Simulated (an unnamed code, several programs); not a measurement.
An ordered 4-atom cell of MgGeP2 on the wurtzite lattice (P3m1), relaxed with PBE in the unnamed code (plane waves, PAW): the symmetry is P3m1 (No. 156, trigonal); conventional cell a = 4.002 Å, c = 6.672 Å, 23.14 Å³ an atom. Around Mg lie 4 P at 2.44–2.65 Å; around Ge lie 4 P at 2.25–2.51 Å; around P lie 3 Ge at 2.51 Å and 1 Mg at 2.65 Å; around P lie 1 Ge at 2.25 Å and 3 Mg at 2.44 Å. The cell was then scaled with its shape and fractional coordinates held, which makes it stiffer than a relaxed compression. No spin polarisation. The prototype was imposed, so other structures may be more stable.

| V (Å³/atom) | E (meV/atom) |
| --- | --- |
| 21.747 | 18.45 |
| 22.441 | 4.61 |
| 23.135 | 0.00 |
| 24.523 | 13.25 |

Problem. Pass a cubic E = c₀ + c₁u + c₂u² + c₃u³, with u = V − 22.962 Å³, through these points.

Solution. c₀ = 0.36, c₁ = -3.525, c₂ = 8.565, c₃ = -0.6507 (meV and Å³).

Problem. Where is the minimum, and what bulk modulus follows?

Solution. dE/du = 0 at u = +0.211, so V₀ = 23.17 Å³. B = V₀ d²E/dV² = 23.17 × (2c₂ + 6c₃u) = 23.17 × 16.307 = 378 meV/Å³, and 1 meV/Å³ is 0.16022 GPa: 61 GPa. A third-order Birch-Murnaghan fit to all five points gives 23.18 Å³ and 60 GPa.

Problem. Predict the energy and the pressure at the withheld volume, 23.829 Å³.

Solution. With u = +0.867: E ≈ 3.32 meV and P = −dE/dV ≈ -1.58 GPa. The run gives 3.27 meV and, from its stress, -1.57 GPa.

Time and hardware: 5 of the runs behind this (PBE single point; inputs of 4 atoms) needed 2.4 to 2.6 s of wall time each (median 2.4 s), on 2 threads of Arm Neoverse V1. Launch command: `dft run input.yaml --threads 2 --pin off --max-ram 2764MiB --backend cpu --events-out ev --progress --plain --runs-dir out`. The hosts were shared, and the unnamed code was a development build.
